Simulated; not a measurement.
All numbers below come from an electronic-structure code, DFT PBE, scalar-relativistic, plane waves, PAW. All cells share a 420 eV cutoff and Γ-centred k meshes spaced about 0.3 Å⁻¹ or finer (0.25 for metals, 2π included). No spin polarisation.

Relaxed structures of Ti2Ge5Ru, with energies over the first row. Coordination counts Ge atoms around Ru and Ti (those within 1.25 times the shortest such distance or 1.15 times the sum of covalent radii, 1.27 where that leaves under three; a plus sign parts nearer from farther groups; a slash parts the counts of unlike sites).

```csv
#,form,sites,V (Å³/atom),coordination,ΔE (meV/atom)
1,P4/mmm,"Ti 1a, 1b; Ge 4i, 1d; Ru 1c",16.1,"Ti 8/12, Ru 8",0
2,Amm2,"Ti 2a, 2b; Ge 2b, 2b, 2a, 2a, 2b; Ru 2a",16.5,"Ti 4+4/12, Ru 5",61
3,P4mm,"Ti 1a, 1b; Ge 2c, 2c, 1a; Ru 1b",16.7,"Ti 8/12, Ru 4",70
4,P4/mmm,"Ti 1c, 1b; Ge 4i, 1a; Ru 1d",16.4,"Ti 10/8+4, Ru 8",108
```

A further structure, relaxed alike:

```
Ti Ge Ru
1.0
     9.37920    0.00000    0.00000
     0.00000    9.37920    0.00000
     0.00000    0.00000    2.96124
Ti Ge Ru
4 10 2
Cartesian
  6.3872 7.6816 1.4806
  7.6816 2.9920 1.4806
  2.9920 1.6976 1.4806
  1.6976 6.3872 1.4806
  2.0212 8.7434 0.0000
  7.3580 0.6358 0.0000
  8.7434 7.3580 0.0000
  0.6358 2.0212 0.0000
  6.7108 5.3254 0.0000
  2.6684 4.0538 0.0000
  4.0538 6.7108 0.0000
  5.3254 2.6684 0.0000
  0.0000 4.6896 0.0000
  4.6896 0.0000 0.0000
  0.0000 0.0000 1.4806
  4.6896 4.6896 1.4806
```

**Question.** Where does it fall in the ranking, and at what energy?

**Answer.** It is the lowest, 24 meV/atom below row 1, with space group P4/mbm (No. 127) and 16.3 Å³/atom. Counting Ge atoms around Ru and Ti, this cell has Ti 10, Ru 8 and row 1 has Ti 8/12, Ru 8. Around Ti lie 10 Ge at 2.80–2.93 Å, 2 Ti at 2.96 Å and 2 Ru at 3.44 Å; Ge on a site of symmetry m is surrounded by 2 Ru at 2.58 Å, 6 Ge at 2.74–3.00 Å and 4 Ti at 2.80–2.93 Å; Ge on a site of symmetry mmm is surrounded by 4 Ge at 2.74 Å, 4 Ti at 2.82 Å and 2 Ge at 2.96 Å; Ru has 8 Ge at 2.58 Å, 2 Ru at 2.96 Å and 4 Ti at 3.44 Å.

For metals, differences of a few meV/atom aren't resolved. A magnetic state wasn't ruled out in cells without spin, among them P4mm. Trial moments fell under 0.15 μB along the way in P4/mmm; another start might hold them. Cells relaxed within their symmetry can be saddle points. Some structure types and database cells were kept out of the candidates from the start, so a known form may be missing.

Wall times, where recorded: PBE single point (3 runs, 8 atoms), 68 to 77 s each; PBE cell relaxation (5 runs, 8 to 16 atoms), 3.1 to 20 min each. They ran on one thread of Intel Xeon at 2.5 GHz (Skylake/Cascade Lake). Launch command: `dft run input.yaml --threads 1 --pin off --max-ram 2560MiB --backend cpu --events-out ev --progress --plain --runs-dir out`. Each time covers all that its run computed. The hosts were shared, so the times are rough. The program was a development build.
